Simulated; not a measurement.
**LuRu2Si2 (ThCr2Si2 type): equation of state**

One table from this session's results is given with a row withheld; the runs are named, their logs left out.

Computed with an electronic-structure code (DFT PBE, scalar-relativistic, plane waves, PAW, unless a step's input says otherwise).

2 further runs of the same task are left out: 2 that didn't finish.

**Starting point**

It takes space group I4/mmm (No. 139, tetragonal). The conventional cell has a = 4.157 Å, b = 4.157 Å, c = 9.479 Å, α = 90.00°, β = 90.00°, γ = 90.00°. Lu (site symmetry 4/mmm) has 8 Ru at 3.15 Å and 10 Si at 3.19 to 3.51 Å as nearest neighbours. Ru (site symmetry -4m2) is surrounded by 4 Si at 2.37 Å. Si (site symmetry 4mm) has 4 Ru at 2.37 Å and 1 Si at 2.46 Å and 4 Lu at 3.19 Å as nearest neighbours.

Coordinates:

```cif
data_structure
_symmetry_space_group_name_H-M 'I4/mmm'
_symmetry_Int_Tables_number 139
_cell_length_a 4.1570
_cell_length_b 4.1570
_cell_length_c 9.4787
_cell_angle_alpha 90.000
_cell_angle_beta 90.000
_cell_angle_gamma 90.000
_cell_volume 163.80
loop_
_atom_site_label
_atom_site_type_symbol
_atom_site_symmetry_multiplicity
_atom_site_Wyckoff_symbol
_atom_site_fract_x
_atom_site_fract_y
_atom_site_fract_z
_atom_site_occupancy
Lu1 Lu 2 a 0.00000 0.00000 0.00000 1
Ru1 Ru 4 d 0.00000 0.50000 0.25000 1
Si1 Si 4 e 0.00000 0.00000 0.37015 1
```

An earlier run at PBE left this cell at 16.380 Å³/atom and 0.00 GPa (10×10×10 mesh).

Volume factors to run: 0.980, 1.020, 0.960, 1.040, 1.070, 1.100, 0.945.

Set-up of the first run:

Contents of input.yaml:

```yaml
crystal:
  lattice:
    - [-2.064541936, 2.064541936, 4.7075353477]
    - [2.064541936, -2.064541936, 4.7075353477]
    - [2.064541936, 2.064541936, -4.7075353477]
  atoms:
    - { symbol: Lu, position: [0.0, 0.0, 0.0] }
    - { symbol: Ru, position: [0.75, 0.25, 0.5] }
    - { symbol: Ru, position: [0.25, 0.75, 0.5] }
    - { symbol: Si, position: [0.3701482285, 0.3701482285, 0.0] }
    - { symbol: Si, position: [0.6298517715, 0.6298517715, 0.0] }
basis:
  ecutwfc: 420
  ecutrho_ratio: 4
kpoints:
  mp_grid: { grid: [10, 10, 10] }
hamiltonian:
  xc: pbe
scf:
  occupations: { method: gaussian, width: 0.05 }
output:
  forces: true
  stress: true
  eigenvalues: true
relax:
  f_tol: 0.01
  max_steps: 40
  cell: { stress_tol: 0.1, fix: [volume] }
```

Launch:

```bash
$ dft run input.yaml --threads 4 --pin off --max-ram 8192MiB --backend cpu --events-out ev --progress --plain --runs-dir out
```

Among the steps run: Scaling the volume by 0.980; Scaling the volume by 1.020; Scaling the volume by 0.960; At 1.040 of the relaxed volume; Scaling the volume by 1.070; At 1.100 of the relaxed volume; At 0.945 of the relaxed volume.

One table of the session follows, with a row left open; its other results are not shown here.

It belongs to the step «The fit». 

| volume (Å³/atom) | energy (meV/atom) | pressure (GPa) |
| --- | --- | --- |
| 15.479 | 27.24 | 10.22 |
| 15.724 | 13.99 | 7.11 |
| 16.052 | 3.37 | 3.35 |
| 16.380 | 0.00 | 0.00 |
| 16.707 | ? | ? |
| 17.035 | 11.97 | -5.63 |
| 17.526 | 34.60 | -9.03 |
| 18.018 | 66.73 | -11.83 |

**Question.** Estimate the row for volume (Å³/atom) = 16.707.

Worked estimate for «energy (meV/atom)». A straight line through the neighbours (16.380, 0.00) and (17.035, 11.97) gives 0.00 + (11.97 − 0.00) × (16.707 − 16.380) / (17.035 − 16.380) = 5.98; a parabola fitted to 4 rows on both sides gives 3.23.

As computed: energy (meV/atom): 3.11; pressure (GPa): -2.98. In «energy (meV/atom)» the line misses by +2.87 and the parabola by +0.12.

Wall times with 5 atoms in the input, where recorded: PBE fixed-volume relaxation (7 runs), 23 to 30 s each; PBE single point, 38 s. They ran on 4 threads of Arm Neoverse V2. This isn't a like-for-like benchmark. The hosts were shared with other jobs. The program was a development build.
